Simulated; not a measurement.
The elements of this relaxed trial crystal are hidden behind letters.

```
lattice vectors (Å)
   3.4586    0.0000    0.0000
   0.0000    3.4586    0.0000
   0.0000    0.0000    3.4586
fractional positions
X 0.0000 0.0000 0.0000
Z 0.5000 0.5000 0.5000
Q 0.0000 0.0000 0.5000
Q 0.5000 0.0000 0.0000
Q 0.0000 0.5000 0.0000
```

All numbers below come from DFT PBE, scalar-relativistic, plane waves, PAW. The final run on the 5-atom cell used 420 eV, a Γ-centred 12×12×12 mesh, 0.10 eV smearing and no spin polarisation.

```
Space group                                 : Pm-3m (No. 221)
Conventional cell                           : a = 3.459 Å
Volume per atom                             : 8.27 Å³
Density                                     : 3.28 g/cm³
Formation energy                            : +0.40 eV/atom
Gap on the 12×12×12 mesh of the 5-atom cell : 0 eV (a metal)
```

Energies are uncorrected and count from the elements' standard states at the same level.

Q: X is an s-block element of period 2, Z is a p-block element of period 4 and Q is an s-block element of period 1. Which elements are they?

A: X = Be, Z = Ga, Q = H, so the formula is BeGaH3, here in the cubic perovskite type. Density times volume gives a mean mass of 3.28 × 8.27/1.6605 = 16.3 u per atom, and this set has 16.4 u. Among the elements that the hints allow, noble gases aside, only these give it. Around Be lie 6 H at 1.73 Å; Ga is surrounded by 12 H at 2.45 Å; H is surrounded by 2 Be at 1.73 Å, 4 Ga at 2.45 Å and 8 H at 2.45 Å.

Symmetry constrained the relaxation, so the result can be a saddle point.

Wall time of the runs with 5 atoms in the input, where recorded: PBE single point, 0.78 s; PBE cell relaxation, 9.4 s. They ran on one thread of Arm Neoverse V2. Launch command: `dft run input.yaml --threads 1 --pin off --max-ram 2048MiB --backend cpu --events-out ev --progress --plain --runs-dir out`. Each time covers all that its run computed. The hosts were shared with other jobs. The program was a development build.
